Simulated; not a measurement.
Formation energy of LuTe

```xyz
2
Lattice="0.0000 3.0230 3.0230 3.0230 0.0000 3.0230 3.0230 3.0230 0.0000" Properties=species:S:1:pos:R:3 pbc="T T T"
Lu    0.0000    0.0000    0.0000
Te    3.0230    3.0230    3.0230
```

The cell comes from a relaxation on PAW files under the same functional, begun from a database entry that needn't be the ground state.

All numbers are PBE results (scalar-relativistic) from the program, with a Γ-centred 12×12×12 k mesh, Fermi–Dirac smearing of 0.05 eV, no spin polarisation. Methods: LAPW: all electrons, basis error target 0.5 meV/atom; PAW: frozen-core files, cutoff 420 eV; crystal datasets: all electrons, by PAW datasets that the program makes for each cell.

The elements are taken as Lu hcp, Te trigonal Te, each relaxed on PAW files under the same functional and computed by the same method as the compound; zero-point and thermal terms are left out. PBE lacks dispersion, which leaves layered or molecular solids underbound, be they references or the compound itself.

Spin–orbit coupling is left out, which matters for the heavy atoms.

(1) What is the formation energy by LAPW, and how far do the other methods lie from it?

(2) Give the LAPW value for one formula unit in kJ/mol.

Results:

(1) -1.043 eV/atom; PAW -0.7 meV/atom; crystal datasets 0.0 meV/atom. The compound is bound against these elements; other compounds of the system weren't compared.

(2) -1.043 eV/atom × 2 atoms × 96.485 kJ/(mol·eV) = -201.3 kJ/mol, at zero temperature and without zero-point motion.

Time and hardware: 3 timed runs behind this (inputs of 2 atoms) took 5.7 to 24 s of wall time each, on one thread of Intel Xeon 6975P-C (Granite Rapids). Launch command: `dft run input.yaml --threads 1 --pin off --max-ram 2048MiB --backend cpu --events-out ev --progress --plain --runs-dir out`. The hosts were shared, and the program was a development build.
